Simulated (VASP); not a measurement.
## ZrS2 (distorted CdCl2 (3R octahedral) bulk): one LDA single-point calculation in two programs

```
Zr S
1.0
     1.87830    1.17900    5.96430
    -1.78360    1.16100    5.93840
     0.03170   -2.04650    5.89930
Zr S
1 2
Direct
  0.04610 0.99260 0.97240
  0.25790 0.27920 0.23740
  0.70570 0.76440 0.75870
```

Datasets and cutoffs are each program's own. VASP's cell holds 24 valence electrons and the unnamed code's 24. LDA means the Perdew–Zunger form with relativistic exchange in VASP and the Perdew–Wang form in the unnamed code. The unnamed code's stress includes a Pulay correction; VASP's doesn't.

Cutoffs: 520 eV in VASP, 420 eV in the unnamed code. k meshes: 6×6×6 and 6×6×6.

```tsv
	VASP	unnamed code
gap between bands v and c on the k mesh	1.03 eV	1.03 eV
least direct gap on the k mesh	1.62 eV	1.62 eV
pressure	2.5 GPa	2.4 GPa
largest force	2.09 eV/Å	2.08 eV/Å
```

Forces (eV/Å), VASP:

| atom | Fx | Fy | Fz |
| --- | --- | --- | --- |
| Zr | -1.315 | -0.690 | -1.153 |
| S | 0.160 | -0.077 | -0.417 |
| S | 1.155 | 0.767 | 1.570 |

unnamed code:

```
atom      Fx      Fy      Fz
  Zr  -1.309  -0.687  -1.151
   S   0.157  -0.078  -0.399
   S   1.152   0.765   1.550
```

The LDA single point behind this (3 atoms in its input) took 2.2 min of wall time on one MPI rank of Intel Xeon 6975P-C. Command: `mpirun -np 1 vasp_std`. The host was shared with other jobs, which can slow a run.
